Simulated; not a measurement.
The calculation used DFT PBE, scalar-relativistic, plane waves, PAW. Settings: cutoff 420 eV, Γ-centred meshes spaced at most about 0.3 Å⁻¹, and about 0.25 Å⁻¹ or finer for metals (2π included), Gaussian smearing. No spin polarisation.

All energies are static (0 K, no zero-point motion).

Two relaxed structures of Sn3O:

A.

```xyz
4
Lattice="0.0000 3.4983 3.4983 3.4983 0.0000 3.4983 3.4983 3.4983 0.0000" Properties=species:S:1:pos:R:3 pbc="T T T"
Sn    3.4983    3.4983    3.4983
Sn    1.7492    1.7492    1.7492
Sn    5.2475    5.2475    5.2475
O     0.0000    0.0000    0.0000
```

B.

```xyz
4
Lattice="-2.8547 2.8547 2.8547 2.8547 -2.8547 2.8547 2.8547 2.8547 -2.8547" Properties=species:S:1:pos:R:3 pbc="T T T"
Sn    2.8547    0.0000    0.0000
Sn    0.0000    2.8547    0.0000
Sn    0.0000    0.0000    2.8547
O     0.0000    0.0000    0.0000
```

Question: Which would you expect to be lower, and how large is the difference?

Answer: B is lower, by 121 meV/atom. A has the BiF3 (D0_3) type, space group Fm-3m (No. 225), 21.4 Å³/atom and no gap on its mesh; B has space group Im-3m (No. 229), 23.3 Å³/atom and no gap. Counting Sn atoms around O (those within 1.25 times the shortest such distance or 1.15 times the sum of covalent radii; a plus sign parts nearer from farther groups; the shortest distance is added where it is long for a bond), A has O 8+6 from 3.0 Å and B has O 6 from 2.9 Å. The lower one is the more open, so pressure narrows the difference. Both come from invented guesses.

Cells relaxed within their symmetry can be saddle points.
